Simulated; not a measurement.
Input

```yaml
crystal:
  lattice:
    - [3.6043161078, 0.0, 0.0]
    - [-1.8021580539, 3.1214293126, 0.0]
    - [0.0, 0.0, 5.7896544688]
  atoms:
    - { symbol: Er, position: [0.3333333333, 0.6666666667, 0.25], spin: 3.321, spin_axis: [0, 0, 1] }
    - { symbol: Er, position: [0.6666666667, 0.3333333333, 0.75], spin: -2.629, spin_axis: [0, 0, 1] }
hamiltonian:
  xc: r2scan
  pseudopotentials:
    kind: paw_fr
    paw:
      Er: "pseudopotentials/Er.paw"
basis:
  ecutwfc: 500
  fft_grid_basis: typed
kpoints:
  mp_grid: { grid: [10, 10, 6], shift: [0, 0, 0] }
magnetization:
  noncollinear: true
  spin_orbit: true
scf:
  occupations: { method: fermi_dirac, width: 0.05 }
```

Output

```
band count auto-derived: 60, from the close of a first SCF at 54 (N_el = 44.0; filled up to band 44; 54 by the electrons, moments and atoms)
Engine: dft, x86_64-unknown-linux-gnu
Pseudopotentials: kind: paw_fr
Pseudopotential: Er, paw_fr, valence charge 22, recommended cutoff 500 eV (meta_gga) 
Functional definition: r2SCAN
  parameter k0 = 0.174
  parameter k1 = 0.065
  parameter a1 = 4.9479
  exchange = r2scan_x(k0 = k0, k1 = k1, a1 = a1)
  correlation = r2scan_c
Crystal: 2 atoms, lattice volume = 65.137 Å³
Basis set: ecut = 500 eV, 1689 PW (Γ), exchange–correlation on 108×108×180 points (64 copies of the dense FFT grid, shifted against one another)
Bands: 54, of which v1, the nominal top of the filled ones, is band 44 counted from 1 (43 counted from 0)
Symmetry: 6 space group operations + 6 with time reversal
Magnetic group: BNS 187.213 (UNI 1443), of the structure as read, at distance tolerance 4.0e-5 Å
k-points: 88 of 600 (time reversal used)
Projection manifold: j_resolved (fully-relativistic pseudo-atomic orbitals)
Non-local potential: Er, projectors of the file, l = 0: 3, l = 1: 4, l = 2: 4, l = 3: 6
PAW form: soft (Blöchl's): semilocal exchange-correlation on the pseudo side does not see the compensation charge
PAW frozen core: Er, regenerated for the run's functional (the file was generated under x = pbe(κ = 0.804, μ = 0.2195149727645171), c = pbe(β = 0.06672455060314922))
PAW one-centre angular grid: Er, 2702 points (default); XC on 224 Gauss nodes
Initial density: superposition of atomic densities (chi_scale 0.1, normalization cell)
Starting moments: Σ|m| = 5.95 μB on 2 of 2 sites
Initial wavefunctions: pseudopotential atomic-orbital guess
Functional: x = r2scan, c = r2scan; τ floored in thin density (d = 2e-4 eV/Å³)
SCF iter   1: F=—  HF=-24151.060103 eV  |F-HF|=—  |Δ(HF+E_count)|=         —  Δρ=1.74e-1  dr2=1.68e1  dr2_τ=8.59e-2  dr2_m=4.57e0  ethr=3.10e-3  |M|=1.58e0 ∫|m|=6.03e0 μB  |m|>n=0.0e0 m-floor=0.0e0 τ_xc=8.0e-17  β_m=1.00  ⟨swp⟩=9.0  Hψ=28886  notcnv=0
spin=Noncollinear: Kerker preconditioning applied to the charge; magnetization (m_x, m_y, m_z) channels mix plain (no charge-response kernel on spin).
SCF iter   2: F=—  HF=-24167.088401 eV  |F-HF|=—  |Δ(HF+E_count)|=    1.60e1  Δρ=6.78e-1  dr2=3.53e2  dr2_τ=5.25e-2  dr2_m=5.81e1  ethr=3.10e-3  |M|=5.69e0 ∫|m|=6.65e0 μB  |m|>n=0.0e0 m-floor=0.0e0 τ_xc=4.6e-3  β_m=1.00  ⟨swp⟩=7.6  Hψ=19357  notcnv=0  defer=2  κ⁻¹=1.0e0(r=1)
SCF iter   3: F=—  HF=-24143.829117 eV  |F-HF|=—  |Δ(HF+E_count)|=    2.33e1  Δρ=3.50e-1  dr2=8.91e1  dr2_τ=1.12e1  dr2_m=9.00e0  ethr=3.10e-3  |M|=3.88e0 ∫|m|=4.09e0 μB  |m|>n=4.6e-4 m-floor=0.0e0 τ_xc=1.9e-2  β_m=1.00  ⟨swp⟩=7.0  Hψ=19366  notcnv=0  κ⁻¹=4.2e-2(r=2)
...
SCF 2 converged in 4 iterations: F = -24154.355339 eV  dr2 = 3.41e-8
SCF converged after 72 iterations (68 of them on 54 bands)
Stability not checked: this state was not tested for a lower state beside it, because the mixer in use, unlike msr1, does not test its closes by its own steps (another_mixer; see scf.mixing.algorithm and scf.lower_state_search)
Magnetization: |M| = 1.1876 μB,  M = (+0.0000, +0.0000, -1.1876) μB
Absolute magnetization: 6.4147 μB (∫|m|, with the PAW one-centre terms)
  site 0: m = (-0.0000, -0.0000, +2.4253) μB, |m| = 2.4253 μB  (R = 1.47 Å)
  site 1: m = (+0.0000, +0.0000, -3.1615) μB, |m| = 3.1615 μB  (R = 1.47 Å)
Free energy (F): -24154.355339 eV
Harris-Foulkes:  -24154.355339 eV  (|F-HF|=3.02e-8)
Internal energy: -24154.285733 eV  (E = F + TS)
E sigma→0 (E₀):  -24154.320536 eV
Entropy (-TS):   -0.069606 eV (-34.803 meV/atom)
Fermi energy:    11.936616 eV
--- Per-component energies (eV) ---
  E_band       = -61.580156
  E_kinetic    = 760.585085
  E_local      = -9223.516750  (includes V_loc(G=0)·N_el)
  E_nonlocal   = 1316.126274
  E_hartree    = 3906.513506
  E_xc         = -380.688756
  E_vxc        = -515.264282  (∫ρ·V_xc dr)
  E_paw        = -14231.780362  (= ΣΔE_a)
  E_vpaw       = -241.903338  (= ΣTr[D̂ρ^β])
  E_aug_tail   = 0.000001  (compensation charges beyond the density's cutoff)
  E_vtau       = 29.343285  (kinetic-family band-sum trace: ∫τ·v_τ [+ j·A + Jᵃ·Aᵃ] dr)
  E_ewald      = -6302.803285
  E_core_change = 1.278555  (= ΣΔE_core)
  E_smearing   = -0.069606  (= −TS)
  E_closure    = 0.000000  (closes the sum)
  Σ components = -24154.355339   (vs F -24154.355339, Δ=0.00e0)
--- Band table (eV; the first three rows and the last of 88) ---
  k-point 0: bands = ["-40.4090", "-39.7478", "-38.7632", "-38.3857", "-17.2249", "-16.8844", "-16.7077", "-16.3465", "-11.8240", "-11.6359", "-11.4042", "-11.3784", "-10.9098", "-10.7934", "-10.6486", "-10.4868", "6.1849", "6.4919", "6.6018", "6.8646", "6.8748", "7.2672", "7.6657", "7.7154", "7.8319", "8.1131", "8.2501", "8.2825", "8.7280", "8.7356", "8.8958", "8.9351", "9.1717", "9.2485", "9.5157", "9.5345", "9.6374", "10.1272", "10.1463", "10.4142", "10.4484", "11.4176", "11.9621", "12.0419", "12.3432", "12.3486", "12.5974", "12.6840", "12.8812", "13.3740", "14.0699", "14.3294", "14.4409", "14.4832", "14.6951", "14.8150", "14.9235", "15.1993", "15.2007", "15.5070"]
  k-point 1: bands = ["-40.4089", "-39.7477", "-38.7633", "-38.3857", "-17.2234", "-16.8746", "-16.7172", "-16.3477", "-11.8236", "-11.6213", "-11.3784", "-11.3778", "-10.9401", "-10.8132", "-10.6493", "-10.4873", "6.3721", "6.4918", "6.6092", "6.8748", "7.0524", "7.2689", "7.6661", "7.7148", "7.8301", "8.1136", "8.2505", "8.2825", "8.7262", "8.7361", "8.8955", "8.9353", "9.1708", "9.2485", "9.3008", "9.5367", "9.6360", "10.1181", "10.1287", "10.1494", "10.4496", "11.4199", "11.9651", "12.0421", "12.2793", "12.3516", "12.5906", "12.7007", "12.9401", "13.3680", "14.0068", "14.2396", "14.2753", "14.3716", "14.6057", "14.6501", "14.7716", "15.0100", "15.0599", "15.3223"]
  k-point 2: bands = ["-40.4088", "-39.7476", "-38.7635", "-38.3858", "-17.2203", "-16.8501", "-16.7411", "-16.3502", "-11.8229", "-11.5898", "-11.3766", "-11.3118", "-11.0154", "-10.8550", "-10.6506", "-10.4881", "6.4918", "6.5840", "6.8749", "6.9458", "7.2638", "7.5953", "7.6668", "7.7143", "7.8265", "8.1146", "8.2512", "8.2822", "8.6580", "8.7227", "8.7377", "8.8957", "8.9356", "9.1689", "9.2486", "9.3627", "9.5411", "9.6358", "10.1316", "10.1492", "10.4518", "11.4245", "11.9711", "12.0494", "12.3319", "12.3574", "12.6021", "12.7057", "13.1777", "13.3356", "13.8270", "13.9340", "14.1203", "14.2319", "14.3034", "14.4956", "14.5152", "14.6900", "14.7716", "14.9839"]
  k-point 87: bands = ["-40.3842", "-39.7235", "-38.7385", "-38.3576", "-17.3426", "-16.9019", "-16.8688", "-16.4390", "-12.1258", "-11.6873", "-11.6863", "-11.2838", "-11.2246", "-10.8847", "-10.8745", "-10.8148", "6.4719", "6.6535", "6.8478", "7.3271", "7.6758", "7.7488", "7.8696", "8.1187", "8.2086", "8.2372", "8.7229", "8.7585", "8.8556", "8.8716", "9.1314", "9.1527", "9.5287", "9.5299", "10.0969", "10.1131", "10.4028", "10.9556", "11.1901", "11.3893", "11.4496", "11.4714", "11.5339", "11.9474", "11.9634", "12.0336", "12.2890", "12.3099", "12.3761", "12.3830", "12.4246", "12.7976", "12.9061", "12.9728", "13.4930", "13.6411", "15.3081", "15.3530", "15.6094", "15.7056"]
```

With an open f shell the SCF can settle in more than one state.

Cost: the run behind this (2 atoms in its input) took 5.1 min on 4 threads (processor not recorded). The program was a development build.
